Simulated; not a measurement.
**Two states of VN**

```
V N
1.0
     2.14753    2.14753    0.00000
    -2.14753    2.14753    0.00000
     0.00000    0.00000    4.29506
V N
2 2
Cartesian
  0.0000 0.0000 0.0000
  0.0000 2.1475 2.1475
  0.0000 0.0000 2.1475
  0.0000 2.1475 0.0000
```

Level: PBE, with U_eff = 3.81 eV on V d (all-electron-ortho-atomic projectors); 420 eV; 7×7×5 Γ-centred mesh; fermi-dirac occupations (width 0.1 eV); the program, fixed geometry.

State A: V1 up, V2 up (collinear spin). State B: V1 up, V2 down (collinear spin).

Question: Compare the two self-consistent states.

Answer: State B is lower by 46.7 meV an atom at zero smearing.

```
state  free energy (meV/atom)  largest moment in a small sphere (μB)  net moment (μB/cell)  gap on mesh (eV)  pressure (GPa)  largest force (eV/Å)
    A                    46.7                                   1.62                  3.96         semimetal             1.0                  0.00
    B                     0.0                                   1.53                  0.00             metal            -2.1                  0.00
```

Origin: a known structure type with other elements, at an estimated volume, so it need not be a known compound. Caveats: another magnetic order, which this cell may not hold, can open a gap.

Cost: of two timed runs behind this (inputs of 4 atoms), the shorter needed 78 s of wall time and the longer 93 s, on one thread (processor not recorded). The program was a development build.
